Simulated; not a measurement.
# Property card for C

Computed with DFT PBE, scalar-relativistic, plane waves, PAW.

Plane waves to 420 eV, a k mesh through Γ of 18×18×4 on the computed 6-atom cell and Gaussian smearing (0.10 eV); no spin polarisation.

The structure is relaxed at this level of theory with its symmetry kept, and needn't be the ground state of this composition.

Space group Cmmm (No. 65), orthorhombic, a = 2.467 Å, b = 4.272 Å, c = 12.938 Å. C on a site of symmetry m is surrounded by 3 C at 1.42 Å; around C on a site of symmetry m2m lie 3 C at 1.42 Å.

* Volume per atom: 11.36 Å³
* Energy over the standard state (uncorrected): +0.001 eV/atom
* Kohn–Sham band gap: zero, with almost no states at the Fermi level
* Density of states at the Fermi level: 0.0 states/eV per cell
* Orbital (Löwdin) character within 0.5 eV of the Fermi level: C 2p 99 %

The cell holds layers, chains or molecules and no dispersion correction was added, so their binding is poorly described.

The cell was found from a structure generator's guess, not taken from experiment. Löwdin shares on free-atom orbitals overweight diffuse shells.

Wall-clock times with 6 atoms in the input, where recorded: PBE cell relaxation, 14 s; PBE single point, 26 s. They ran on 4 threads of Arm Neoverse V1. This isn't a like-for-like benchmark. The hosts were shared, so the times are rough. The program was a development build.
